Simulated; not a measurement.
Theory: DFT PBE, scalar-relativistic, plane waves, PAW. All cells share a 420 eV cutoff and Γ-centred k meshes spaced at most about 0.3 Å⁻¹ (about 0.25 or finer for metals, 2π included). No spin polarisation.

All energies are static (0 K, no zero-point motion).

Compare these two cells of Zn2S, each relaxed at this level.

A.

```
CELL_PARAMETERS angstrom
3.66548 0.00000 0.00000
0.00000 3.66548 0.00000
0.00000 0.00000 12.79099
ATOMIC_POSITIONS crystal
Zn 0.50000 0.00000 0.88791
Zn 0.00000 0.50000 0.11209
Zn 0.50000 0.00000 0.54502
Zn 0.00000 0.50000 0.45498
Zn 0.50000 0.00000 0.34323
Zn 0.00000 0.50000 0.65677
S 0.00000 0.00000 0.00000
S 0.50000 0.50000 0.22490
S 0.50000 0.50000 0.77510
```

B.

```
CELL_PARAMETERS angstrom
3.52624 0.00000 0.00000
-1.76312 3.05381 0.00000
0.00000 0.00000 4.83313
ATOMIC_POSITIONS crystal
Zn 0.33333 0.66667 0.30577
Zn 0.66667 0.33333 0.69423
S 0.00000 0.00000 0.00000
```

Question: Which form is favoured at zero pressure, and by what margin per atom?

Answer: A is lower, by 151 meV/atom. A has space group P-4m2 (No. 115), 19.1 Å³/atom and no gap on its mesh; B has the anti-cadmium iodide type, space group P-3m1 (No. 164), 17.3 Å³/atom and no gap. Counting S atoms around Zn (those within 1.25 times the shortest such distance or 1.15 times the sum of covalent radii, 1.27 where that leaves under three; the shortest distance is added where it exceeds 1.18 times the sum of covalent radii; a slash parts the counts of unlike sites), A has Zn 2/2 from 3.5 Å/4 and B has Zn 3. The lower one is the more open, so pressure narrows the difference. Both come from invented guesses. The lowest form computed isn't among them: it has space group C2 (No. 5), 19.8 Å³/atom and lies 30 meV/atom below the best shown.

Cells relaxed within their symmetry can be saddle points. Some candidate types were left out of the draw beforehand, so a known form may be missing.
